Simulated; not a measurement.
Theory: DFT PBE, scalar-relativistic, plane waves, PAW. All cells share a 420 eV cutoff and Γ-centred k meshes spaced at most about 0.3 Å⁻¹ (about 0.25 or finer for metals, 2π included). No spin polarisation.

All energies are static (0 K, no zero-point motion).

Question: Which of these relaxed structures of CdTe2Pb3 is the lowest in energy?
A.

```xyz
6
Lattice="3.2439 -3.2306 0.0000 3.2439 3.2306 0.0000 -2.1251 0.0000 9.6533" Properties=species:S:1:pos:R:3 pbc="T T T"
Cd    3.2439    0.0000    0.0000
Te    0.6084    0.0000    3.2658
Te    3.7543    0.0000    6.3874
Pb    0.0000    0.0000    0.0000
Pb    0.4640    0.0000    6.4865
Pb    3.8986    0.0000    3.1668
```

B.

```xyz
6
Lattice="4.0963 0.0000 0.0000 0.0000 4.0963 0.0000 0.0000 0.0000 11.3108" Properties=species:S:1:pos:R:3 pbc="T T T"
Cd    2.0482    2.0482    1.9553
Te    0.0000    0.0000    0.0106
Te    2.0482    2.0482    5.8082
Pb    0.0000    0.0000    7.2427
Pb    0.0000    0.0000    3.4234
Pb    2.0482    2.0482    9.8368
```

C.

```xyz
6
Lattice="7.6308 0.0000 0.0000 -3.8154 6.6085 0.0000 0.0000 0.0000 4.5866" Properties=species:S:1:pos:R:3 pbc="T T T"
Cd    0.0000    0.0000    2.2933
Te    0.0000    4.4057    0.0000
Te    3.8154    2.2028    0.0000
Pb    3.1518    0.0000    2.2933
Pb   -1.5759    2.7296    2.2933
Pb    2.2395    3.8789    2.2933
```

D.

```xyz
6
Lattice="4.3734 0.0000 0.0000 -2.1867 3.7874 0.0000 0.0000 0.0000 12.2190" Properties=species:S:1:pos:R:3 pbc="T T T"
Cd    0.0000    0.0000    0.0000
Te    0.0000    2.5250    8.1779
Te    2.1867    1.2625    4.0411
Pb    0.0000    2.5250    2.0160
Pb    2.1867    1.2625   10.2030
Pb    0.0000    0.0000    6.1095
```

E.

```xyz
6
Lattice="4.6083 0.0000 0.0000 0.0000 4.6083 0.0000 0.0000 0.0000 9.2290" Properties=species:S:1:pos:R:3 pbc="T T T"
Cd    2.3042    2.3042    0.0000
Te    2.3042    0.0000    2.9780
Te    0.0000    2.3042    6.2511
Pb    0.0000    0.0000    0.0000
Pb    2.3042    0.0000    6.2297
Pb    0.0000    2.3042    2.9993
```

Answer: A. The next of these, E, lies 22 meV/atom higher. Forms: A C2/m; E P-4m2; D P-3m1; B P4mm; C P-62m. Counting Te atoms around Cd and Pb (those within 1.25 times the shortest such distance or 1.15 times the sum of covalent radii; a plus sign parts nearer from farther groups; the shortest distance is added where it is long for a bond; a slash parts the counts of unlike sites): A has Cd 2+6 from 4.2 Å, Pb 2/5; E has Cd 4 from 3.8 Å, Pb 4 from 3.8 Å/5; D has Cd 6 from 4.8 Å, Pb 3/6; B has Cd 4+1 from 3.5 Å, Pb 4/1+4 from 3.4 Å/4+1; C has Cd 12 from 5.0 Å, Pb 4. Origin: A, invented, then shaken at random and relaxed again; B, C, D and E, invented.

For metals, differences of a few meV/atom aren't resolved. No dispersion correction is applied, so the spacing and binding between layers, chains or molecules are poorly described (P4mm), and this can change margins and order among such cells. Spin–orbit coupling, which can matter for Pb and Te, is left out. Cells relaxed within their symmetry can be saddle points. Some structure types and database cells were kept out of the candidates from the start, so a known form may be missing.
